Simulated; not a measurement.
The calculation used DFT PBE, scalar-relativistic, plane waves, PAW. Settings: cutoff 420 eV, Γ-centred meshes spaced at most about 0.3 Å⁻¹, and about 0.25 Å⁻¹ or finer for metals (2π included), Gaussian smearing. No spin polarisation.

Temperature and zero-point effects are left out.

Two relaxed structures of Al2Ga3Sb3:

A.

```
Al Ga Sb
1.0
     4.18901    0.00000    0.00000
    -2.09450    3.62779    0.00000
     0.00000    0.00000   12.39550
Al Ga Sb
2 3 3
Cartesian
  0.0000 2.4185 1.5689
  2.0945 1.2093 10.8266
  0.0000 2.4185 4.7212
  0.0000 0.0000 6.1978
  2.0945 1.2093 7.6743
  2.0945 1.2093 3.1980
  0.0000 2.4185 9.1975
  0.0000 0.0000 0.0000
```

B.

```
Al Ga Sb
1.0
     4.29839    0.00000    0.00000
     0.00000    4.29839    0.00000
     0.00000    0.00000   12.63332
Al Ga Sb
2 3 3
Direct
  0.50000 0.00000 0.87376
  0.00000 0.50000 0.12624
  0.00000 0.50000 0.61994
  0.00000 0.00000 0.50000
  0.50000 0.00000 0.38006
  0.50000 0.50000 0.25296
  0.50000 0.50000 0.74704
  0.00000 0.00000 0.00000
```

Problem. Which is lower in energy, and by how much?

Solution. B is lower, by 61 meV/atom. A has space group P-3m1 (No. 164), 23.5 Å³/atom and no gap on its mesh; B has space group P-4m2 (No. 115), 29.2 Å³/atom and no gap. Counting Sb atoms around Al and Ga (those within 1.25 times the shortest such distance or 1.15 times the sum of covalent radii, 1.27 where that leaves under three; the shortest distance is added where it exceeds 1.18 times the sum of covalent radii; a slash parts the counts of unlike sites), A has Al 6, Ga 3/6 from 3.9 Å and B has Al 4, Ga 2/8 from 4.4 Å. The lower one is the more open, so pressure narrows the difference. In A, Al is surrounded by 6 Sb at 2.88–2.92 Å and 1 Ga at 3.15 Å; Ga on a site of symmetry 3m has 3 Ga at 2.83 Å, 3 Sb at 2.86 Å and 1 Al at 3.15 Å; Sb on a site of symmetry 3m has 3 Ga at 2.86 Å and 3 Al at 2.92 Å; 2 more sites not described. In B, Al has 4 Sb at 2.68 Å; around Ga on a site of symmetry 2mm lie 2 Ga at 2.63 Å and 2 Sb at 2.68 Å; Sb on a site of symmetry 2mm has 2 Al at 2.68 Å and 2 Ga at 2.68 Å; 2 more sites not described. Both come from invented guesses.

These runs have no spin–orbit coupling, which can matter for Sb. Cells relaxed within their symmetry can be saddle points.
